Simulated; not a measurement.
## NiF₂: relaxation

Launch command:

```bash
dft run input.yaml --threads 2 --pin off --max-ram 4096MiB --backend cpu --events-out ev --progress --plain --runs-dir out
```

The input file (plane waves):

```yaml
crystal:
  lattice:
    - [4.73209692, 0.0, 0.0]
    - [0.0, 4.73209692, 0.0]
    - [0.0, 0.0, 3.11065184]
  atoms:
    - { symbol: Ni, position: [0.0, 0.0, 0.0], spin: 2.0 }
    - { symbol: Ni, position: [0.5, 0.5, 0.5], spin: 2.0 }
    - { symbol: F, position: [0.304, 0.304, 0.0] }
    - { symbol: F, position: [0.696, 0.696, 0.0] }
    - { symbol: F, position: [0.804, 0.196, 0.5] }
    - { symbol: F, position: [0.196, 0.804, 0.5] }
  symmetry: { detect: false, time_reversal: true }
kpoints:
  mp_grid: { grid: [5, 5, 8], shift: [0, 0, 0] }
magnetization:
  spin_polarized: true
scf:
  occupations: { method: fermi_dirac, width: 0.02 }
  lower_state_search: "off"
hamiltonian:
  pseudopotentials: { kind: paw }
  xc: pbe
  hubbard:
    projectors: all-electron-ortho-atomic
    sites: [{ species: Ni, l: d, u_eff: 5.66 }]
basis:
  ecutwfc: 420
  fft_grid_basis: typed
relax:
  max_steps: 60
  cell: { p_target: 5.0 }
  f_tol: 0.03
output:
  forces: true
  stress: true
  eigenvalues: true
  bader: true
  populations: true
  elf: true
  write_potential: true
  volumetric_format: npy
  dos:
    e_range: [-12, 8]
    de: 0.05
    projected: { site_lists: { F: [F], Ni: [Ni] } }
checkpoint:
  read: saved_state
```

Origin of the cell: a known structure type with other elements, at an estimated volume, so it need not be a known compound.

The saved state is a converged single point of the same cell, with its larger moments on Ni1 down, Ni2 up.

The program first moved the atoms by about 0.01 Å at random, to leave a saddle point that the symmetry would hold.

Steps («new basis» is an SCF on plane waves selected anew at the same cell):

```csv
step,ΔH (meV/atom),max force component (eV/Å),P (GPa),volume (Å³),SCF iterations,step was
1,0.0,0.200,1.76,69.66,9,accepted
2,-3.5,0.132,3.47,68.69,6,accepted
3,-5.2,0.005,4.94,67.84,7,accepted
4,-5.3,0.000,5.00,67.82,7,accepted
5,-4.0,0.001,4.79,67.82,10,new basis
6,-4.1,0.000,5.00,67.71,5,accepted
7,-4.0,0.000,4.99,67.71,8,new basis
```

Step 1, with forces in eV/Å:

```xyz
6
Lattice="4.732 0.000 0.000 0.000 4.732 0.000 0.000 0.000 3.111" Properties=species:S:1:pos:R:3:forces:R:3 pbc="T T T" step=1
Ni    0.001   -0.010   -0.002   -0.003    0.200    0.052
Ni    2.368    2.375    1.560   -0.020   -0.095    0.011
F     1.434    1.447    0.004    0.001   -0.021   -0.002
F     3.295    3.300    0.007   -0.006   -0.008   -0.025
F     3.811    0.931    1.562   -0.070    0.037   -0.042
F     0.927    3.814    1.554    0.098   -0.114    0.007
```

Step 2, with forces in eV/Å:

```xyz
6
Lattice="4.706 0.000 0.000 0.000 4.706 0.001 0.000 0.000 3.101" Properties=species:S:1:pos:R:3:forces:R:3 pbc="T T T" step=2
Ni    0.001   -0.005   -0.001    0.002    0.132    0.042
Ni    2.354    2.359    1.554   -0.011   -0.046    0.009
F     1.428    1.437    0.003   -0.030   -0.042   -0.001
F     3.277    3.282    0.006    0.015    0.008   -0.018
F     3.786    0.927    1.557   -0.051    0.035   -0.035
F     0.923    3.791    1.551    0.075   -0.086    0.002
```

Step 5, with forces in eV/Å:

```xyz
6
Lattice="4.679 0.000 0.000 0.000 4.680 0.000 0.000 0.000 3.097" Properties=species:S:1:pos:R:3:forces:R:3 pbc="T T T" step=5
Ni    0.001    0.005    0.003    0.000    0.000    0.000
Ni    2.340    2.344    1.552    0.000    0.000    0.000
F     1.418    1.423    0.003    0.000    0.000    0.000
F     3.262    3.265    0.003    0.000    0.000    0.000
F     3.757    0.925    1.552    0.000    0.000    0.000
F     0.923    3.763    1.552    0.000    0.000    0.001
```

Step 7, with forces in eV/Å:

```xyz
6
Lattice="4.675 0.000 0.000 0.000 4.676 0.000 0.000 0.000 3.097" Properties=species:S:1:pos:R:3:forces:R:3 pbc="T T T" step=7
Ni    0.001    0.005    0.003    0.000    0.000    0.000
Ni    2.338    2.343    1.552    0.000    0.000    0.000
F     1.417    1.422    0.003    0.000    0.000    0.000
F     3.260    3.263    0.003    0.000    0.000    0.000
F     3.755    0.925    1.552    0.000    0.000    0.000
F     0.922    3.760    1.552    0.000    0.000    0.000
```

```
Enthalpy lowered by                                     : 4.0 meV/atom
Volume change                                           : -2.80 %
Final pressure                                          : 4.99 GPa
Relaxation steps listed                                 : 7
Site moments at the end (small spheres, which read low) : Ni1 -1.7, Ni2 +1.7 μB
Total moment                                            : 0.00 μB
```

Caveats: a starting moment was lost; the displaced walk ended near the symmetry of the start; the magnetic state was chosen at the start cell and may not be the lowest after relaxing; the program displaced the start to leave a saddle point.

The run took 11 min on 2 threads of Arm Neoverse N1 (shared host), peak memory 0.79 GiB, from a saved density.
